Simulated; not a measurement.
This InGa5N6 structure is the end of a relaxation. The cell was found from a structure generator's guess, not taken from experiment.

All numbers below come from DFT PBE, scalar-relativistic, plane waves, PAW. Cutoff 420 eV, Γ-centred mesh, Gaussian smearing, no spin polarisation.

```cif
data_structure
_symmetry_space_group_name_H-M 'P 1'
_symmetry_Int_Tables_number 1
_cell_length_a 6.8597
_cell_length_b 6.8597
_cell_length_c 4.3732
_cell_angle_alpha 90.000
_cell_angle_beta 90.000
_cell_angle_gamma 142.809
_cell_volume 124.39
loop_
_atom_site_label
_atom_site_type_symbol
_atom_site_fract_x
_atom_site_fract_y
_atom_site_fract_z
_atom_site_occupancy
In1 In 0.50000 0.50000 0.50000 1
Ga1 Ga 0.00000 0.00000 0.00000 1
Ga2 Ga 0.16852 0.83148 0.50000 1
Ga3 Ga 0.32977 0.67023 0.00000 1
Ga4 Ga 0.67023 0.32977 0.00000 1
Ga5 Ga 0.83148 0.16852 0.50000 1
N1 N 0.83486 0.16514 0.00000 1
N2 N 0.32460 0.67540 0.50000 1
N3 N 0.50000 0.50000 0.00000 1
N4 N 0.67540 0.32460 0.50000 1
N5 N 0.00000 0.00000 0.50000 1
N6 N 0.16514 0.83486 0.00000 1
```

The zero of energy is the elements' standard structures at the same level (N₂ as a molecule); no fitted shifts are applied.

(1) Find its symmetry and describe it.

(2) What is its formation energy per atom?

(3) Is it a metal?

Answers

(1) Cmmm (No. 65), with In and Ga ordered on rock salt sites. Conventional cell: a = 4.375 Å, b = 13.003 Å, c = 4.373 Å. In has 6 N at 2.19–2.28 Å; around Ga on a site of symmetry mmm lie 6 N at 2.15–2.19 Å; around Ga on a site of symmetry m2m lie 1 N at 2.03 Å and 5 N at 2.19 Å; N on a site of symmetry m2m is surrounded by 6 Ga at 2.14–2.19 Å; 4 more sites not described.

(2) +0.14 eV/atom. It can't be a ground state, since the elements alone are lower.

(3) Yes, bands cross the Fermi level on the 10×10×8 mesh, though with few states there, as in a semimetal.

The last run used a 10×10×8 mesh (in the run's order of axes) for its 12-atom cell and Gaussian smearing of 0.10 eV. The zero gap may come from the functional, which often closes small gaps. A structure relaxed within its symmetry needn't be a true minimum. Another cell of InGa5N6 relaxed alike, in P-3m1, lies 20 meV/atom lower, so this cell isn't the stable form at this level.

Wall times with 12 atoms in the input, where recorded: PBE single point (3 runs), 37 s to 2.8 min each; PBE cell relaxation (3 runs), 5.2 to 17 min each. They ran on one thread of Intel Xeon at 2.5 GHz (Skylake/Cascade Lake). Launch command: `dft run input.yaml --threads 1 --pin off --max-ram 2560MiB --backend cpu --events-out ev --progress --plain --runs-dir out`. Each time covers all that its run computed. The hosts were shared with other jobs. The program was a development build.
